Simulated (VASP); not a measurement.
Wanted: the native input for a VASP 6.6.1 run.

```
Task                   : single point
Functional             : PBE
Potentials or basis    : VASP PAW PBE potentials, release 64 (Pt, Te)
Cutoff                 : 520 eV
k mesh                 : 6 × 6 × 5
Occupations            : gaussian, width 0.05 eV
Spin                   : collinear spin, ferromagnetic start
Starting moments       : [0.5, 0.0] μB
Hubbard terms          : Pt d U = 7 eV
Further INCAR settings : ALGO = Fast; EDIFF = 1e-06; NBANDS = 19
```

The structure of TePt lies in POSCAR:

```
TePt
1.0
    3.9548758500      0.0000000000      0.0000000000
   -1.9774379300      3.4250229600      0.0000000000
    0.0000000000      0.0000000000      3.8597628900
Pt Te
1 1
Direct
    0.0000000000      0.0000000000      0.0000000000
    0.6666666667      0.3333333333      0.5000000000
```

Measurements of this composition are mostly on another form, of space group No. 166.

These files were run (other wordings do the same):

INCAR

```
ALGO = Fast
EDIFF = 1E-6
ENCUT = 520
GGA = PE
ISIF = 2
ISMEAR = 0
ISPIN = 2
LASPH = T
LCHARG = T
LDAU = T
LDAUJ = 0 0
LDAUL = 2 -1
LDAUPRINT = 1
LDAUTYPE = 2
LDAUU = 7 0
LELF = T
LMAXMIX = 4
LORBIT = 11
LREAL = F
LVHAR = T
LWAVE = F
MAGMOM = 0.5 0
NBANDS = 19
NELM = 60
PREC = Accurate
SIGMA = 0.05
```

KPOINTS

```
k-points
0
Gamma
  6 6 5
```

Potentials or basis: VASP PAW PBE potentials, release 64 (Pt, Te).

Command:

```sh
$ cat potpaw_PBE.64/Pt/POTCAR potpaw_PBE.64/Te/POTCAR > POTCAR
$ mpirun -np 1 vasp_std > vasp.out
```

Results of the run:

```json
{
  "Pressure": "-13.5 GPa",
  "Band gap on the k mesh": "none (metal or under the smearing width)",
  "Net moment": "0.04 μB per cell",
  "Valence electrons inside the program's atomic spheres": "Pt 9.56; Te 3.15"
}
```

Caveat: the U is typed as a test and isn't derived for this compound.

Run time: 42 s on 1 thread of Intel(R) Xeon(R) Platinum 8488C (Sapphire Rapids), on a shared host, peak memory 0.2 GiB.
